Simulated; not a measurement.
Method: DFT PBE, scalar-relativistic, plane waves, PAW. All cells share a 420 eV cutoff and Γ-centred k meshes spaced at most about 0.3 Å⁻¹ (about 0.25 or finer for metals, 2π included). No spin polarisation.

These are static total energies at zero pressure.

Task: Which of these relaxed structures of TaGe4 is the lowest in energy?
A.

```
CELL_PARAMETERS angstrom
5.15038 0.00000 0.00000
-2.57519 4.46036 0.00000
0.00000 0.00000 4.82094
ATOMIC_POSITIONS crystal
Ta 0.00000 0.00000 0.00000
Ge 0.83564 0.16436 0.50000
Ge 0.83564 0.67128 0.50000
Ge 0.32872 0.16436 0.50000
Ge 0.66667 0.33333 0.00000
```

B.

```
CELL_PARAMETERS angstrom
-1.77027 2.93043 4.57847
1.77027 -2.93043 4.57847
1.77027 2.93043 -4.57847
ATOMIC_POSITIONS crystal
Ta 0.00000 0.00000 0.00000
Ge 0.56293 0.35189 0.21104
Ge 0.14086 0.35189 0.78896
Ge 0.43707 0.64811 0.78896
Ge 0.85914 0.64811 0.21104
```

C.

```
CELL_PARAMETERS angstrom
5.02749 0.00000 0.00000
0.00000 5.02749 0.00000
0.00000 0.00000 5.02749
ATOMIC_POSITIONS crystal
Ta 0.50000 0.50000 0.50000
Ge 0.00000 0.00000 0.00000
Ge 0.50000 0.50000 0.00000
Ge 0.50000 0.00000 0.50000
Ge 0.00000 0.50000 0.50000
```

D.

```
CELL_PARAMETERS angstrom
2.97262 0.00000 0.00000
-1.48631 2.57437 0.00000
0.00000 0.00000 12.72401
ATOMIC_POSITIONS crystal
Ta 0.00000 0.00000 0.50000
Ge 0.00000 0.00000 0.70945
Ge 0.00000 0.00000 0.29055
Ge 0.33333 0.66667 0.89127
Ge 0.66667 0.33333 0.10873
```

Result: B. The next of these, D, lies 228 meV/atom higher. Forms: B Immm; D P-3m1; A P-6m2; C Pm-3m. Counting Ge atoms around Ta (those within 1.25 times the shortest such distance or 1.15 times the sum of covalent radii, 1.27 where that leaves under three; a plus sign parts nearer from farther groups): B has Ta 8+4; D has Ta 2; A has Ta 9; C has Ta 6. B holds Ge–Ge bonds in all directions (shortest 2.47 Å); A holds Ge–Ge nets (shortest 2.54 Å) (bonds between like non-metal atoms; other contacts aren't counted). All come from invented guesses. Even the lowest of the cells shown lies +0.24 eV/atom against the elements.

These runs have no spin–orbit coupling, which can matter for Ta. Cells relaxed within their symmetry can be saddle points. Some types were kept out of the candidates beforehand, so the set may lack a known form.
